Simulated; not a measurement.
The calculation used DFT PBE, scalar-relativistic, plane waves, PAW. Settings: cutoff 420 eV, Γ-centred meshes spaced at most about 0.3 Å⁻¹, and about 0.25 Å⁻¹ or finer for metals (2π included), Gaussian smearing. Spin is collinear.

All energies are static (0 K, no zero-point motion).

Two relaxed structures of VCrC6N6:

1. (opposed, unequal moments (Cr +1.9, V -1.1 μB) on the magnetic atoms; signs in the order of the file + − 0 0 0 0 0 0 0 0 0 0 0 0)

```yaml
crystal:
  lattice:
    - [0.00000, 5.17913, 5.17913]
    - [5.17913, 0.00000, 5.17913]
    - [5.17913, 5.17913, 0.00000]
  atoms:
    - { symbol: Cr, position: [0.00000, 0.00000, 0.00000] }
    - { symbol: V, position: [0.50000, 0.50000, 0.50000] }
    - { symbol: C, position: [0.80607, 0.19393, 0.19393] }
    - { symbol: C, position: [0.19393, 0.80607, 0.19393] }
    - { symbol: C, position: [0.19393, 0.19393, 0.80607] }
    - { symbol: C, position: [0.19393, 0.80607, 0.80607] }
    - { symbol: C, position: [0.80607, 0.19393, 0.80607] }
    - { symbol: C, position: [0.80607, 0.80607, 0.19393] }
    - { symbol: N, position: [0.69284, 0.30716, 0.30716] }
    - { symbol: N, position: [0.30716, 0.69284, 0.30716] }
    - { symbol: N, position: [0.30716, 0.30716, 0.69284] }
    - { symbol: N, position: [0.30716, 0.69284, 0.69284] }
    - { symbol: N, position: [0.69284, 0.30716, 0.69284] }
    - { symbol: N, position: [0.69284, 0.69284, 0.30716] }
```

2. (opposed, unequal moments (Cr +2.0, V -1.1 μB) on the magnetic atoms; signs in the order of the file + − 0 0 0 0 0 0 0 0 0 0 0 0)

```yaml
crystal:
  lattice:
    - [0.00000, 5.21772, 5.21772]
    - [5.21772, 0.00000, 5.21772]
    - [5.21772, 5.21772, 0.00000]
  atoms:
    - { symbol: Cr, position: [0.50000, 0.50000, 0.50000] }
    - { symbol: V, position: [0.00000, 0.00000, 0.00000] }
    - { symbol: C, position: [0.80109, 0.19891, 0.19891] }
    - { symbol: C, position: [0.19891, 0.80109, 0.19891] }
    - { symbol: C, position: [0.19891, 0.19891, 0.80109] }
    - { symbol: C, position: [0.19891, 0.80109, 0.80109] }
    - { symbol: C, position: [0.80109, 0.19891, 0.80109] }
    - { symbol: C, position: [0.80109, 0.80109, 0.19891] }
    - { symbol: N, position: [0.68894, 0.31106, 0.31106] }
    - { symbol: N, position: [0.31106, 0.68894, 0.31106] }
    - { symbol: N, position: [0.31106, 0.31106, 0.68894] }
    - { symbol: N, position: [0.31106, 0.68894, 0.68894] }
    - { symbol: N, position: [0.68894, 0.31106, 0.68894] }
    - { symbol: N, position: [0.68894, 0.68894, 0.31106] }
```

Problem. Which placement of the atoms is lower in energy, and by how much?

Solution. Cell 1 is lower, by 55 meV/atom. The two share one framework of sites and differ in which element sits where. Cell 1 has space group Fm-3m (No. 225), 19.8 Å³/atom and no gap on its mesh; cell 2 has space group Fm-3m (No. 225), 20.3 Å³/atom and no gap. The shortest distance is 1.17 Å (C–N) in cell 1 and 1.17 Å (C–N) in cell 2. Even the lower one lies +0.16 eV/atom against the reference forms of the elements (uncorrected), so neither is stable at this level. In cell 1, around Cr lie 6 C at 2.01 Å; around V lie 6 N at 2.00 Å; around C lie 1 N at 1.17 Å and 1 Cr at 2.01 Å; N is surrounded by 1 C at 1.17 Å and 1 V at 2.00 Å. In cell 2, Cr has 6 N at 1.97 Å; V is surrounded by 6 C at 2.08 Å; C has 1 N at 1.17 Å and 1 V at 2.08 Å; N has 1 C at 1.17 Å and 1 Cr at 1.97 Å. Both come from invented guesses.

In such compounds of Cr and V a zero gap at this level may well be an artefact, since no Hubbard U is applied. The magnetic state reached may not be the lowest. Cells relaxed within their symmetry can be saddle points.
